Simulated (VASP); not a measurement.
# BaO in VASP: work function with PBEsol

Aim: the work function of BaO with PBEsol.

All numbers are computed with VASP 6.6.1; they aren't measurements. Logs are shortened: lines on timing, memory, paths and dates and some standing lists are left out, and cuts for length are marked.

### 1 The slab as given

The cell holds a slab with vacuum, 16 atoms: a = 3.912 Å, b = 5.532 Å, c = 27.691 Å, α = 90.00°, β = 90.00°, γ = 90.00°.

The cell was built by a generator and needn't be a form met in nature.

### 2 Work function, PBEsol

Contents of INCAR:

```
PREC = Accurate ; ENCUT = 520
EDIFF = 1E-6 ; ISMEAR = 0
SIGMA = 0.03 ; LREAL = F
LASPH = T ; NELM = 80
ALGO = Fast ; ISIF = 2
LWAVE = F ; LCHARG = T
LDIPOL = T ; IDIPOL = 3
DIPOL = 0.5 0.5 0.500 ; GGA = PS
LVHAR = T ; LVACPOTAV = T
KPAR = 4
```

Contents of KPOINTS:

```
Automatic mesh
0
Gamma
  7 5 1
```

Contents of POSCAR:

```
BaO                                     
1.0
    3.9117288200      0.0000000000      0.0000000000
    0.0000000000      5.5320200000      0.0000000000
    0.0000000000      0.0000000000     27.6910479800
  Ba              O             
     8     8
Direct
     0.0000000000000000    0.0000000000000000    0.2532797521317879
     0.5000000000000000    0.5000000000000000    0.3209496180860125
     0.0000000000000000    0.0000000000000000    0.3937632800833622
     0.5000000000000000    0.5000000000000000    0.4647124931567999
     0.0000000000000000    0.0000000000000000    0.5352875068432001
     0.5000000000000000    0.5000000000000000    0.6062367199166377
     0.0000000000000000    0.0000000000000000    0.6790503819139876
     0.5000000000000000    0.5000000000000000    0.7467202478682120
     0.0000000000000000    0.5000000000000000    0.2638264029214579
     0.5000000000000000    0.0000000000000000    0.3116343454450307
     0.0000000000000000    0.5000000000000000    0.4014558825080535
     0.5000000000000000    0.0000000000000000    0.4574677814406464
     0.0000000000000000    0.5000000000000000    0.5425322185593536
     0.5000000000000000    0.0000000000000000    0.5985441174919467
     0.0000000000000000    0.5000000000000000    0.6883656545549696
     0.5000000000000000    0.0000000000000000    0.7361735970785421
```

Potentials or basis: VASP PAW PBE potentials, release 64 (Ba_sv, O).

Command:

```
cat potpaw_PBE.64/Ba_sv/POTCAR potpaw_PBE.64/O/POTCAR > POTCAR
mpirun -np 4 vasp_std > vasp.out
```

OUTCAR:

```text
PREC = Accurate
   ENCUT = 520
   EDIFF = 1E-6
   ISMEAR = 0
   LREAL = F
   LASPH = T
   NELM = 80
   ISIF = 2
   GGA = PS

 ion  position               nearest neighbor table
   1  0.000  0.000  0.253-  10 2.54  10 2.54   9 2.78   9 2.78   2 3.87   2 3.87   2 3.87   2 3.87
                             3 3.89
   2  0.500  0.500  0.321-   9 2.52   9 2.52  10 2.78  10 2.78  11 2.97  11 2.97   1 3.87   1 3.87
                             1 3.87   1 3.87   3 3.94   3 3.94   3 3.94   3 3.94   4 3.98
   3  0.000  0.000  0.394-  12 2.63  12 2.63  11 2.77  11 2.77  10 3.00  10 3.00   1 3.89   4 3.92
                             4 3.92   4 3.92   4 3.92   5 3.92   2 3.94   2 3.94   2 3.94   2 3.94
   4  0.500  0.500  0.465-  11 2.63  11 2.63  12 2.77  12 2.77  13 2.91  13 2.91   5 3.91   5 3.91
                             5 3.91   5 3.91   3 3.92   3 3.92   3 3.92   3 3.92   6 3.92   2 3.98
   5  0.000  0.000  0.535-  14 2.63  14 2.63  13 2.77  13 2.77  12 2.91  12 2.91   4 3.91   4 3.91
                             4 3.91   4 3.91   6 3.92   6 3.92   6 3.92   6 3.92   3 3.92   7 3.98
   6  0.500  0.500  0.606-  13 2.63  13 2.63  14 2.77  14 2.77  15 3.00  15 3.00   8 3.89   5 3.92
                             5 3.92   5 3.92   5 3.92   4 3.92   7 3.94   7 3.94   7 3.94   7 3.94
   7  0.000  0.000  0.679-  16 2.52  16 2.52  15 2.78  15 2.78  14 2.97  14 2.97   8 3.87   8 3.87
                             8 3.87   8 3.87   6 3.94   6 3.94   6 3.94   6 3.94   5 3.98
   8  0.500  0.500  0.747-  15 2.54  15 2.54  16 2.78  16 2.78   7 3.87   7 3.87   7 3.87   7 3.87
                             6 3.89
   9  0.000  0.500  0.264-   2 2.52   2 2.52   1 2.78   1 2.78
  10  0.500  0.000  0.312-   1 2.54   1 2.54   2 2.78   2 2.78   3 3.00   3 3.00
  11  0.000  0.500  0.401-   4 2.63   4 2.63   3 2.77   3 2.77   2 2.97   2 2.97
  12  0.500  0.000  0.457-   3 2.63   3 2.63   4 2.77   4 2.77   5 2.91   5 2.91
  13  0.000  0.500  0.543-   6 2.63   6 2.63   5 2.77   5 2.77   4 2.91   4 2.91
  14  0.500  0.000  0.599-   5 2.63   5 2.63   6 2.77   6 2.77   7 2.97   7 2.97
  15  0.000  0.500  0.688-   8 2.54   8 2.54   7 2.78   7 2.78   6 3.00   6 3.00
  16  0.500  0.000  0.736-   7 2.52   7 2.52   8 2.78   8 2.78

  LATTYP: Found a simple orthorhombic cell.
 ALAT       =     3.9117288200
 B/A-ratio  =     1.4142135753
 C/A-ratio  =     7.0789794626

  Lattice vectors:

 A1 = (   3.9117288200,   0.0000000000,   0.0000000000)
 A2 = (   0.0000000000,   5.5320200000,   0.0000000000)
 A3 = (   0.0000000000,   0.0000000000,  27.6910479800)

Analysis of symmetry for initial positions (statically):
=====================================================================
 Subroutine PRICEL returns:
 Original cell was already a primitive cell.

 Routine SETGRP: Setting up the symmetry group for a
 simple orthorhombic supercell.

 Subroutine GETGRP returns: Found  8 space group operations
[... 151 lines left out ...]
   IALGO  =     68    algorithm
   IMIX   =      4    mixing-type and parameters
     AMIX     =   0.40;   BMIX     =  1.00
     AMIX_MAG =   1.60;   BMIX_MAG =  1.00
  volume/ion in A,a.u.               =      37.45       252.74
  Fermi-wavevector in a.u.,A,eV,Ry     =   0.978620  1.849324 13.030267  0.957698
  Thomas-Fermi vector in A             =   2.109410
   LORBIT       =      0    0 simple, 1 ext, 2 COOP (PROOUT), +10 PAW based schemes
   GGA     = PS    functional components
   LHFCALC =     F    Hartree Fock is set to
   AEXX    =    0.0000 exact exchange contribution
   IVDW    =     0    specifies the selected vdW correction
   LEPSILON=     F    determine dielectric tensor
   LRPA    =     F    only Hartree local field effects (RPA)
 non-spin polarized calculation
 RMM-DIIS sequential band-by-band and
 Gauss-broadening in eV      SIGMA  =   0.03
  energy-cutoff  :      520.00
  volume of cell :      599.23
 maximum number of plane-waves:     16169
 NGX is ok and might be reduce to    30
   NGX = 15   NGY = 21   NGZ =103

 dipolmoment           0.000000      0.000000     -0.000000 electrons x Angstroem

 number of electron     128.0000000 magnetization

 dipolmoment           0.000000      0.000000      0.000000 electrons x Angstroem

 Free energy of the ion-electron system (eV)
  ---------------------------------------------------
  ext. energy  EPLUGINS =         0.00000000
  ---------------------------------------------------
  free energy    TOTEN  =       -97.11974197 eV

  energy without entropy =      -97.11974197  energy(sigma->0) =      -97.11974197

 E-fermi :   0.0520     XC(G=0):  -6.0548

 val. band max:       -0.1354464490   @ k =   0.4286   0.0000   0.0000
 cond. band min:       1.5847909719   @ k =   0.0000   0.0000   0.0000
 fundamental gap:      1.7202374209
 Fermi energy:         0.0520247593

 k-point     1 :       0.0000    0.0000    0.0000
  band No.  band energies     occupation
      1     -26.7566      2.00000
      2     -26.7565      2.00000
      3     -26.2375      2.00000
      4     -26.2012      2.00000
      5     -25.9375      2.00000
      6     -25.8120      2.00000
[... 937 lines left out ...]
     75       5.1072      0.00000
     76       5.4034      0.00000

------------------------ aborting loop because EDIFF is reached ----------------------------------------

  FORCE on cell =-STRESS in cart. coord.  units (eV):
  Direction    XX          YY          ZZ          XY          YZ          ZX
  --------------------------------------------------------------------------------------
  -------------------------------------------------------------------------------------
  Total        3.6936944     -7.9982937     -0.0888742      0.0000000      0.0000000      0.0000000
  in kB        9.8759680    -21.3853351     -0.2376263      0.0000000      0.0000000      0.0000000
  external PRESSURE =      -3.9156645 kB  Pullay stress =       0.0000000 kB

 VOLUME and BASIS-vectors are now :
 -----------------------------------------------------------------------------
  energy-cutoff  :      520.00
  volume of cell :      599.23
      direct lattice vectors                 reciprocal lattice vectors
     3.911728820  0.000000000  0.000000000     0.255641443  0.000000000  0.000000000
     0.000000000  5.532020000  0.000000000     0.000000000  0.180765796  0.000000000
     0.000000000  0.000000000 27.691047980     0.000000000  0.000000000  0.036112754

 POSITION                                       TOTAL-FORCE (eV/Angst)
 -----------------------------------------------------------------------------------
      0.00000      0.00000      7.01358         0.000000      0.000000      0.000057
      1.95586      2.76601      8.88743         0.000000      0.000000     -0.003851
      0.00000      0.00000     10.90372         0.000000      0.000000     -0.008876
      1.95586      2.76601     12.86838         0.000000      0.000000      0.002358
      0.00000      0.00000     14.82267         0.000000      0.000000     -0.002358
      1.95586      2.76601     16.78733         0.000000      0.000000      0.008876
[... 8 lines left out ...]
      0.00000      2.76601     19.06157         0.000000      0.000000      0.003945
      1.95586      0.00000     20.38542         0.000000      0.000000     -0.000008
 -----------------------------------------------------------------------------------
    total drift:                                0.000000      0.000000      0.000000

  FREE ENERGIE OF THE ION-ELECTRON SYSTEM (eV)
  ---------------------------------------------------
  free  energy   TOTEN  =       -97.1197419654 eV

  energy  without entropy=      -97.1197419654  energy(sigma->0) =      -97.11974197

 vacuum level on the upper side and lower side of the slab         2.618         2.618
```

OSZICAR:

```text
N       E                     dE             d eps       ncg     rms          rms(c)
DAV:   1     0.128064196383E+04    0.12806E+04   -0.57736E+04  1856   0.144E+03
DAV:   2     0.441711335750E+02   -0.12365E+04   -0.11903E+04  2500   0.339E+02
DAV:   3    -0.112775340207E+03   -0.15695E+03   -0.15569E+03  2264   0.128E+02
[... 20 lines left out ...]
RMM:  24    -0.971197329789E+02   -0.71075E-05   -0.67484E-05  2153   0.110E-02    0.108E-03
RMM:  25    -0.971197373387E+02   -0.43598E-05   -0.39648E-05  1946   0.800E-03    0.154E-03
RMM:  26    -0.971197397797E+02   -0.24410E-05   -0.20308E-05  1763   0.591E-03    0.294E-04
RMM:  27    -0.971197411961E+02   -0.14164E-05   -0.12827E-05  1556   0.437E-03    0.406E-04
RMM:  28    -0.971197419654E+02   -0.76935E-06   -0.64949E-06  1345   0.324E-03
   1 F= -.97119742E+02 E0= -.97119742E+02  d E =-.344478E-19
```

It took 4.5 min on 4 MPI ranks of Intel Xeon 6975P-C (Granite Rapids), shared host; peak memory 0.8 GiB.

Results:

| Quantity | Value |
| --- | --- |
| Free energy | -97.1197 eV |
| Largest force | 0.009 eV/Å |
| Band gap on the k mesh | 1.72 eV, indirect (least direct gap 1.88 eV) |
| Ionisation potential of the upper face | 2.75 eV |

Forces in eV/Å, atoms in the order of the input:
```
Ba   0.000  0.000  0.000
Ba   0.000  0.000 -0.004
Ba   0.000  0.000 -0.009
Ba   0.000  0.000  0.002
Ba   0.000  0.000 -0.002
Ba   0.000  0.000  0.009
Ba   0.000  0.000  0.004
Ba   0.000  0.000  0.000
O    0.000  0.000  0.000
O    0.000  0.000 -0.004
O    0.000  0.000  0.005
O    0.000  0.000  0.000
O    0.000  0.000  0.000
O    0.000  0.000 -0.005
O    0.000  0.000  0.004
O    0.000  0.000  0.000
```

Levels at points of the mesh, in eV from the valence-band top:
```csv
k point,band 61,band 62,band 63,band 64,band 65,band 66,band 67,band 68
"(0.00, 0.00, 0.00)",-0.19,-0.18,-0.16,-0.16,1.72,1.74,2.39,2.85
```

Caveat: the PAW data sets were made with another functional, which shifts forces and pressure a little; spin-orbit coupling is left out, which moves the levels of the heavy elements. Expect the measured gap to be larger: semilocal functionals such as PBEsol lack the derivative discontinuity.
